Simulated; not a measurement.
**Cs2OsPdI5, a cell with a point defect**

```xyz
9
Lattice="-4.3392 4.3351 4.3739 4.4074 -4.4401 4.5423 4.3533 4.4542 -4.4759" Properties=species:S:1:pos:R:3 pbc="T T T"
Pd    0.3314   -0.1425    8.6408
Cs    0.2135    4.4757    2.0145
Cs    4.3635    0.0093    2.1267
I     2.6261    2.7699    4.5366
I    -2.4420    2.5691    4.3508
I     1.6124    1.7424   -0.3240
I     2.4954   -2.3599    4.5542
Os    4.1907    4.1538    1.7371
I     4.1836    4.3612   -1.3135
```

Level: PBE, no spin polarisation; 420 eV; 3×3×3 (shifted by 0, 0.5, 0 steps) mesh; fermi-dirac occupations (width 0.1 eV); the program, fixed geometry.

**Question.** Where is the largest force?

**Answer.** The largest is on I6: 7.01 eV/Å, components (4.75, 5.15, -0.25). It makes 174° with the line to a nearest neighbour, Pd1 at 2.23 Å, pointing away from it.

**Question.** Describe some of the short contacts.

**Answer.** Pd–I at 2.23 Å: least valence density 0.95 e/Å³ and ELF 0.44 there. Pd–Os at 2.48 Å: least valence density 0.58 e/Å³ and ELF 0.31 there. I–Os at 3.06 Å: least valence density 0.27 e/Å³ and ELF 0.40 there. These are pseudo-fields; inside the PAW spheres they differ from the all-electron ones.

**Question.** Metal or insulator?

**Answer.** It is a metal, with about 16 states/eV a cell as the mean within 0.25 eV of the Fermi level, mostly Os d (80 %) and I p (13 %).

**Question.** Is it stable against the elements?

**Answer.** 0.21 eV an atom against the elements' usual phases (free molecules for gases, crystals otherwise, with no correction for O₂ or N₂), so at this geometry it isn't bound against them. Relaxing would lower it.

Origin: a cell with a point defect, so it need not be a known compound. Caveats: many states at the Fermi level without spin polarisation, so a magnetic state may lie lower; the k mesh is coarse if the cell is a metal; atoms or cell far from equilibrium.

Timing: the run behind this (9 atoms in its input) took 70 s of wall time on 2 threads (processor not recorded). The program was a development build.
